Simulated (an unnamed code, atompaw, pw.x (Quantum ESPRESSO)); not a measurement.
# pw.x on bcc W: one setting changed

Potential: PAW, atompaw 4.2.0.5, PBEsol; core [Kr] 4d10 4f14, reference 5s2 5p6 5d5 6s1 6p0; waves: 5s (bound): rc 1.36 bohr; 6s (bound): rc 2.15 bohr; 5p (bound): rc 1.70 bohr; 6p (bound, empty): rc 1.80 bohr; 5d (bound): rc 2.15 bohr; 5d channel at 2.4 Ry: rc 2.15 bohr; local part: bessel scheme, radius 1.95 bohr; core correction: smooth core density matched at 1.70 bohr; augmentation: besselshape compensation charge, radius 2.00 bohr; PAW radius 2.15 bohr; waves and projectors: custom polynom2 7 10 vanderbiltortho.

The reference run (k-mesh 15³, cutoffs 75/750 Ry, Fermi–Dirac 0.01 Ry, mixing_beta 0.4, conv_thr 1e-9, no spin) gives -0.37 GPa at 15.687 Å³/atom, where all-electron LAPW gives 0.22 GPa. This run, with its own iteration cap, changes degauss to 0, a wrong or extreme entry chosen on purpose.

```
&control
  calculation='scf', prefix='x', pseudo_dir='./', outdir='./tmp', tstress=.true., disk_io='none'
/
&system
  ibrav=0, nat=1, ntyp=1, ecutwfc=75, ecutrho=750, nbnd=15,
  occupations='smearing', smearing='fd', degauss=0
/
&electrons
  conv_thr=1e-09, mixing_beta=0.4, electron_maxstep=70
/
ATOMIC_SPECIES
W 1.0 W.UPF
CELL_PARAMETERS angstrom
  -1.57698163 1.57698163 1.57698163
  1.57698163 -1.57698163 1.57698163
  1.57698163 1.57698163 -1.57698163
ATOMIC_POSITIONS crystal
W 0.0000 0.0000 0.0000
K_POINTS automatic
15 15 15 0 0 0
```

```bash
pw.x < W.scf.in > W.scf.out
```

Question: How does the run end?

Answer: It stops with "set_occupations: smearing requires a value for gaussian broadening (degauss)".

```
Error in routine  set_occupations (1):
      smearing requires a value for gaussian broadening (degauss)
```

The run took about 0.5 s on one core of a shared host (Intel(R) Xeon(R) Platinum 8259CL CPU @ 2.50GHz, 96 threads, 755 GiB, load 50).

The version of Quantum ESPRESSO was 7.5.
